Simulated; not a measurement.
Input and command of a calculation (plane waves; scalar-relativistic PAW potentials unless the input names others):

```yaml
crystal:
  lattice:
    - [3.2071801291, 0.0, 0.0]
    - [0.0, 3.2071801291, 0.0]
    - [0.0, 0.0, 2.9569076461]
  atoms:
    - { symbol: Mn, position: [0.5, 0.5, 0.0], spin: 4.33 }
    - { symbol: Pt, position: [0.0, 0.0, 0.5], spin: 0.5 }
basis:
  ecutwfc: 420
kpoints:
  mp_grid: { grid: [18, 18, 18] }
hamiltonian:
  xc: pbe
scf:
  occupations: { method: gaussian, width: 0.1 }
output:
  forces: true
  eigenvalues: true
  stress: true
magnetization:
  spin_polarized: true
accuracy: low
```

```bash
dft run input.yaml --threads 1 --pin off --max-ram 2560MiB --backend cpu --events-out ev --progress --plain --runs-dir out
```

Abridged log:
```
Basis set: ecut = 420 eV, 585 PW (Γ), exchange–correlation on 48×48×40 points (8 copies of the dense FFT grid, shifted against one another)
Bands: 23, of which v1, the nominal top of the filled ones, is band 17 counted from 1 (16 counted from 0)
Symmetry: 16 space group operations
k-points: 550 of 5832
SCF iter   1: F=—  HF=-16422.378306 eV  |F-HF|=—  |Δ(HF+E_count)|=         —  Δρ=3.75e-2 (↑3.26e-2 ↓3.75e-2) dr2=1.62e0  dr2_m=3.45e-2  M=4.426 μB ∫|m|=4.445 μB  β_m=0.30  ethr=3.10e-3  ⟨swp⟩=4.2  Hψ=91609  notcnv=0
Mixer restart at iter 1: flushing history
SCF iter   2: F=—  HF=-16422.355277 eV  |F-HF|=—  |Δ(HF+E_count)|=   2.30e-2  Δρ=2.73e-2 (↑2.18e-2 ↓2.73e-2) dr2=8.35e-1  dr2_m=1.65e-2  M=4.438 μB ∫|m|=4.465 μB  β_m=0.62  ethr=3.10e-3  ⟨swp⟩=2.0  Hψ=39571  notcnv=0  defer=1374
SCF iter   3: F=—  HF=-16422.522419 eV  |F-HF|=—  |Δ(HF+E_count)|=   1.67e-1  Δρ=2.40e-2 (↑2.40e-2 ↓1.06e-2) dr2=3.51e-1  dr2_m=1.66e-2  M=4.393 μB ∫|m|=4.442 μB  β_m=0.47  ethr=2.53e-3  ⟨swp⟩=2.9  Hψ=44536  notcnv=0  defer=1411
SCF iter   4: F=—  HF=-16422.460865 eV  |F-HF|=—  |Δ(HF+E_count)|=   6.16e-2  Δρ=3.83e-3 (↑3.83e-3 ↓2.87e-3) dr2=5.34e-3  dr2_m=5.52e-4  M=4.429 μB ∫|m|=4.479 μB  β_m=0.58  ethr=1.06e-3  ⟨swp⟩=2.2  Hψ=43153  notcnv=0  defer=1364
SCF iter   5: F=—  HF=-16422.468711 eV  |F-HF|=—  |Δ(HF+E_count)|=   7.85e-3  Δρ=1.44e-3 (↑1.44e-3 ↓1.16e-3) dr2=1.11e-3  dr2_m=1.64e-4  M=4.427 μB ∫|m|=4.481 μB  β_m=0.66  ethr=1.62e-5  ⟨swp⟩=2.0  Hψ=41276  notcnv=0  defer=1364
SCF iter   6: F=—  HF=-16422.470639 eV  |F-HF|=—  |Δ(HF+E_count)|=   1.93e-3  Δρ=6.17e-4 (↑6.17e-4 ↓3.82e-4) dr2=2.14e-4  dr2_m=1.91e-5  M=4.425 μB ∫|m|=4.482 μB  β_m=0.83  ethr=3.36e-6  ⟨swp⟩=2.2  Hψ=33033  notcnv=0  defer=1364
SCF iter   7: F=—  HF=-16422.470826 eV  |F-HF|=—  |Δ(HF+E_count)|=   1.87e-4  Δρ=1.38e-4 (↑3.60e-5 ↓1.38e-4) dr2=1.14e-5  dr2_m=1.01e-6  M=4.424 μB ∫|m|=4.481 μB  β_m=0.92  ethr=6.50e-7  ⟨swp⟩=2.0  Hψ=34283  notcnv=0  defer=1364
SCF iter   8: F=—  HF=-16422.470826 eV  |F-HF|=—  |Δ(HF+E_count)|=   6.95e-9  Δρ=5.33e-5 (↑5.33e-5 ↓4.45e-5) dr2=3.52e-6  dr2_m=4.33e-8  M=4.424 μB ∫|m|=4.481 μB  β_m=0.82  ethr=3.46e-8  ⟨swp⟩=2.0  Hψ=37375  notcnv=0  defer=1364
SCF iter   9: F=—  HF=-16422.470826 eV  |F-HF|=—  |Δ(HF+E_count)|=   4.54e-8  Δρ=1.98e-5 (↑1.98e-5 ↓1.36e-5) dr2=3.84e-7  dr2_m=7.84e-9  M=4.424 μB ∫|m|=4.481 μB  β_m=0.84  ethr=1.07e-8  ⟨swp⟩=1.6  Hψ=28156  notcnv=0  defer=1364
SCF iter  10: F=—  HF=-16422.470826 eV  |F-HF|=—  |Δ(HF+E_count)|=   1.79e-8  Δρ=3.43e-6 (↑3.43e-6 ↓6.83e-7) dr2=3.66e-9  dr2_m=6.40e-10  M=4.424 μB ∫|m|=4.481 μB  β_m=0.83  ethr=1.16e-9  ⟨swp⟩=1.9  Hψ=31553  notcnv=0  defer=1364
SCF iter  11: F=-16422.470826 eV  HF=-16422.470826 eV  |F-HF|=2.44e-10  |Δ(HF+E_count)|=  6.33e-10  Δρ=6.45e-7 (↑6.45e-7 ↓3.38e-7) dr2=2.57e-10  dr2_m=8.40e-12  M=4.424 μB ∫|m|=4.481 μB  ethr=1.11e-11  ⟨swp⟩=4.9  Hψ=84563  notcnv=0
SCF 1 converged in 11 iterations: F = -16422.470826 eV  dr2 = 2.57e-10
SCF converged after 11 iterations
Magnetization: 4.4237 μB (18.7119 up, 14.2881 down)
Absolute magnetization: 4.4818 μB (∫|ρ↑−ρ↓|, with the PAW one-centre terms)
Spin contamination: 0.0824 ħ² per cell (⟨S²⟩ above its minimum at these occupations)
Per-site moments (μB) at R_I (Å): [(3.88598378, 1.11671208), (0.41206752, 1.11671208)]
Free energy (F): -16422.470826 eV
Harris-Foulkes:  -16422.470826 eV  (|F-HF|=2.44e-10)
Internal energy: -16422.467315 eV  (E = F + TS)
E sigma→0 (E₀):  -16422.469071 eV
Entropy (-TS):   -0.003512 eV (-1.756 meV/atom)
Fermi energy:    18.722773 eV
--- Forces (eV/Å), atoms counted from 1 ---
  atom   1  Mn     0.00000000     0.00000000     0.00000000
  atom   2  Pt     0.00000000     0.00000000     0.00000000
--- Stress (GPa, compression-positive) ---
       -0.000576       0.000000       0.000000
        0.000000      -0.000576       0.000000
        0.000000       0.000000      -0.001267
  P = ⅓ Tr σ = -0.0008 GPa (-0.008 kbar)
```

Apart from outputs, empty bands and the relaxation, which only the reference makes, the input differs from a reference run on usual settings in accuracy: not typed → "low". The reference, at the same geometry, ended its own course with pressure 0.00 GPa, largest force 0.000 eV/Å, no gap on the mesh. This run converged in 11 SCF iterations with an energy at zero smearing within 0.01 meV/atom of the reference's, pressure 0.00 GPa, largest force 0.000 eV/Å, no gap on the mesh. Its accuracy level is looser than usual, yet energy, pressure and forces hardly moved.

The run took 55 s on 1 thread of Intel(R) Xeon(R) Platinum 8259CL CPU @ 2.50GHz (Skylake/Cascade Lake) (shared host), peak memory 0.84 GiB.